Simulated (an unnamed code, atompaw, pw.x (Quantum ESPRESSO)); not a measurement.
# From atom to crystal: PAW (atompaw) potential for Zr (Z = 40)

| Property | Result |
| --- | --- |
| Element | Zr (Z = 40) |
| Generator | atompaw 4.2.0.5 |
| Type | PAW |
| Functional | PBE |
| Relativity | scalar-relativistic |
| Frozen core | [Ar] 3d10 |
| Valence charge | 12 |
| Reference configuration | 4s2 4p6 4d3 5s1 5p0 |
| Partial waves | 4s (bound): rc 2.25 bohr; 5s (bound): rc 2.65 bohr; 4p (bound): rc 1.70 bohr; 5p (bound, empty): rc 2.65 bohr; 4d (bound): rc 2.65 bohr; 4d channel at 0.3 Ry: rc 1.85 bohr |
| Local potential | ultrasoft scheme with l = 3 at 0.5 Ry, radius 2.65 bohr |
| Core correction | smooth core density matched at 1.36 bohr |
| Augmentation charge | besselshape compensation charge, radius 2.40 bohr; PAW radius 2.65 bohr; waves and projectors: custom polynom gramschmidtortho |

Atomic tests: cutoffs needed: 25 Ry and 40 Ry (the cutoffs (Ry, on a coarse ladder) from which the occupation-weighted sum of valence levels, in a spherical-Bessel basis at the reference potential, stays within 10 and 1 mRy of its value at 400 Ry); ghost test: no extra level below or beside the all-electron valence levels (s, p, d, f tested) (spherical-Bessel basis up to 400 Ry, 20 bohr box); lowest eigenvalue of the overlap operator: 0.10 (d channel).

Crystal test: bcc Zr in pw.x 7.5, no spin, 13³ k-points, Fermi–Dirac smearing 0.01 Ry, cutoffs 50/500 Ry. The reference is all-electron LAPW (unnamed code) with the same functional, mesh and smearing; V0 and B0 come from Birch–Murnaghan fits to the pressures at five volumes. Errors are pseudo minus all-electron; Δ is the rms difference of the E(V) curves that follow from these fits, minima aligned, over ±6 % about the mean V0. Mesh and smearing are coarse, so the numbers serve the comparison and aren't converged zero-temperature values; the lattice is a test structure that the element need not adopt.

All-electron: a0 = 3.582 Å (V0 = 22.98 Å³/atom), B0 = 86.4 GPa.

Problem. How far does the potential miss the all-electron equation of state?

Solution. mean pressure error (GPa): -0.41; a0 (Å): 3.576; a0 error (%): -0.16; B0 error (%): -0.9; Δ (meV/atom): 2.1.

```csv
V (Å³/atom),P all-electron (GPa),P pseudo (GPa)
21.920,4.41,3.89
22.497,1.91,1.48
23.074,-0.34,-0.77
23.651,-2.37,-2.73
24.228,-4.19,-4.48
```

Problem. At the middle volume, how do free energy and pressure move when the wave cutoff is lowered (ecutrho held at 500 Ry)?

Solution.

```tsv
cutoff (Ry)	shift of F (meV/atom)	shift of P (GPa)
22	+126.4	-3.80
30	+52.5	-0.10
40	+9.1	-0.41
```

The run at the middle volume (84 k-points, 10 iterations) took about 16 s on one core of a shared host (AMD EPYC 9R45 96-Core Processor, 96 threads, 376 GiB, load 57).
